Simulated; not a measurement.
All numbers below come from DFT PBE, scalar-relativistic, plane waves, PAW. Settings: cutoff 420 eV, Γ-centred meshes spaced at most about 0.3 Å⁻¹, and about 0.25 Å⁻¹ or finer for metals (2π included), Gaussian smearing. Spin is collinear.

Temperature and zero-point effects are left out.

Two forms of FeCoC₆N₆ were relaxed alike.

1. (parallel moments up to 3.9 μB)

```cif
data_structure
_symmetry_space_group_name_H-M 'Fm-3m'
_symmetry_Int_Tables_number 225
_cell_length_a 10.2148
_cell_length_b 10.2148
_cell_length_c 10.2148
_cell_angle_alpha 90.000
_cell_angle_beta 90.000
_cell_angle_gamma 90.000
_cell_volume 1065.84
loop_
_atom_site_label
_atom_site_type_symbol
_atom_site_symmetry_multiplicity
_atom_site_Wyckoff_symbol
_atom_site_fract_x
_atom_site_fract_y
_atom_site_fract_z
_atom_site_occupancy
Co1 Co 4 a 0.00000 0.00000 0.00000 1
Fe1 Fe 4 b 0.50000 0.00000 0.00000 1
C1 C 24 e 0.18320 0.00000 0.00000 1
N1 N 24 e 0.29735 0.00000 0.00000 1
```

2. (parallel moments up to 0.7 μB)

```cif
data_structure
_symmetry_space_group_name_H-M 'Fm-3m'
_symmetry_Int_Tables_number 225
_cell_length_a 9.8732
_cell_length_b 9.8732
_cell_length_c 9.8732
_cell_angle_alpha 90.000
_cell_angle_beta 90.000
_cell_angle_gamma 90.000
_cell_volume 962.43
loop_
_atom_site_label
_atom_site_type_symbol
_atom_site_symmetry_multiplicity
_atom_site_Wyckoff_symbol
_atom_site_fract_x
_atom_site_fract_y
_atom_site_fract_z
_atom_site_occupancy
Co1 Co 4 b 0.50000 0.00000 0.00000 1
Fe1 Fe 4 a 0.00000 0.00000 0.00000 1
C1 C 24 e 0.19255 0.00000 0.00000 1
N1 N 24 e 0.31049 0.00000 0.00000 1
```

Problem. Which arrangement of the elements on these sites is preferred, and by what margin?

Solution. They are level within the accuracy (3 meV/atom apart, with cell 2 the lower in these runs). The two share one framework of sites and differ in which element sits where. Cell 1 has space group Fm-3m (No. 225), 19.0 Å³/atom and a gap of 0.98 eV on its mesh; cell 2 has space group Fm-3m (No. 225), 17.2 Å³/atom and no gap. The shortest distance is 1.17 Å (C–N) in cell 1 and 1.16 Å (C–N) in cell 2. Even the lower one lies +0.37 eV/atom against the reference forms of the elements (uncorrected), so neither is stable at this level. In cell 1, Co is surrounded by 6 C at 1.87 Å; Fe is surrounded by 6 N at 2.07 Å; C is surrounded by 1 N at 1.17 Å and 1 Co at 1.87 Å; N is surrounded by 1 C at 1.17 Å and 1 Fe at 2.07 Å. In cell 2, around Co lie 6 N at 1.87 Å; Fe has 6 C at 1.90 Å; around C lie 1 N at 1.16 Å and 1 Fe at 1.90 Å; N has 1 C at 1.16 Å and 1 Co at 1.87 Å. Both come from invented guesses.

For metals, differences of a few meV/atom aren't resolved. Kohn–Sham gaps at this level usually fall short of measured ones. In such compounds of Co and Fe a zero gap at this level may well be an artefact, since no Hubbard U is applied. Another magnetic order may lie lower. Cells relaxed within their symmetry can be saddle points.
